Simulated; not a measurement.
Computed with DFT PBE, scalar-relativistic, plane waves, PAW. All cells share a 420 eV cutoff and Γ-centred k meshes spaced at most about 0.3 Å⁻¹ (about 0.25 or finer for metals, 2π included). No spin polarisation.

All energies are static (0 K, no zero-point motion).

Two relaxed structures of AlH5:

1.

```
CELL_PARAMETERS angstrom
-1.83888 2.40978 3.34146
1.83888 -2.40978 3.34146
1.83888 2.40978 -3.34146
ATOMIC_POSITIONS crystal
Al 0.00000 0.00000 0.00000
H 0.32597 0.93410 0.60813
H 0.32597 0.71784 0.39187
H 0.67403 0.28216 0.60813
H 0.67403 0.06590 0.39187
H 0.00000 0.50000 0.50000
```

2.

```
CELL_PARAMETERS angstrom
1.78058 -3.37856 0.00000
1.78058 3.37856 0.00000
0.00000 0.00000 4.38493
ATOMIC_POSITIONS crystal
Al 0.00000 0.00000 0.00000
H 0.15332 0.84668 0.59591
H 0.84668 0.15332 0.40409
H 0.84668 0.15332 0.59591
H 0.15332 0.84668 0.40409
H 0.50000 0.50000 0.00000
```

Question: Which form is favoured at zero pressure, and by what margin per atom?

Answer: Cell 2 is lower, by 95 meV/atom. Cell 1 has space group Immm (No. 71), 9.9 Å³/atom and no gap on its mesh; cell 2 has space group Cmmm (No. 65), 8.8 Å³/atom and no gap. Counting H atoms around Al (those within 1.25 times the shortest such distance or 1.15 times the sum of covalent radii; a plus sign parts nearer from farther groups), cell 1 has Al 2 and cell 2 has Al 2+4. Cell 1 holds H–H pairs as short as in free H₂ molecules (shortest 0.80 Å); cell 2 holds H–H pairs (shortest 0.84 Å). Even the lower one lies +0.36 eV/atom against the reference forms of the elements (uncorrected), so neither is stable at this level. In cell 1, Al is surrounded by 2 H at 1.84 Å; H on a site of symmetry m has 1 H at 0.80 Å, 1 H at 2.21 Å and 1 H at 2.33 Å; around H on a site of symmetry mmm lie 2 Al at 1.84 Å and 4 H at 2.21 Å. In cell 2, around Al lie 2 H at 1.78 Å and 4 H at 2.05 Å; around H on a site of symmetry m lie 1 H at 0.84 Å, 1 Al at 2.05 Å and 1 H at 2.07 Å; H on a site of symmetry mmm has 2 Al at 1.78 Å. Both come from invented guesses. Shaken at random and relaxed again, cell 2 falls into a cell with space group P1 (No. 1), 220 meV/atom lower, so it is a saddle point or a shallow minimum. The lowest form computed isn't among them: it has space group P-1 (No. 2), 7.2 Å³/atom and lies 282 meV/atom below the best shown.

Weakly bound directions are ill-defined at this level, which has no dispersion term (Immm, Cmmm), and this can change margins and order among such cells. With hydrogen, zero-point motion can shift such differences by 10 meV/atom or more. Cells without such a test can be saddle points. Some structure types and database cells were kept out of the candidates from the start, so a known form may be missing.
